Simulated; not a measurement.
Input and command of a calculation (plane waves; scalar-relativistic PAW potentials unless the input names others):

```yaml
crystal:
  lattice:
    - [1.5372858912, -2.6158282907, 0.0]
    - [1.5372858912, 2.6158282907, 0.0]
    - [0.0, 0.0, 3.3017669045]
  atoms:
    - { symbol: B, position: [0.8340800997, 0.1659199003, 0.5] }
    - { symbol: B, position: [0.1659199003, 0.8340800997, 0.5] }
    - { symbol: W, position: [0.5, 0.5, 0.0] }
basis:
  ecutwfc: 420
kpoints:
  mp_grid: { grid: [18, 18, 14], kspacing: 0.3 }
hamiltonian:
  xc: pbe
scf:
  occupations: { method: gaussian, width: 0.1 }
  max_iter: 60
output:
  forces: true
  eigenvalues: true
  stress: true
relax:
  adjacent_minimum: "off"
  f_tol: 0.01
  max_steps: 80
  cell: { stress_tol: 0.05 }
```

```bash
dft run input.yaml --threads 1 --pin off --max-ram 2560MiB --backend cpu --events-out ev --progress --plain --runs-dir out
```

Problem. Will this input run?

Solution. The program refuses it, because of a mesh typed together with a spacing (kpoints.mp_grid.kspacing: not typed → 0.3). Without that key it is accepted.

Abridged log:
```
Error: invalid value for `kpoints.mp_grid.kspacing`: mutually exclusive with `grid` — set one or the other
```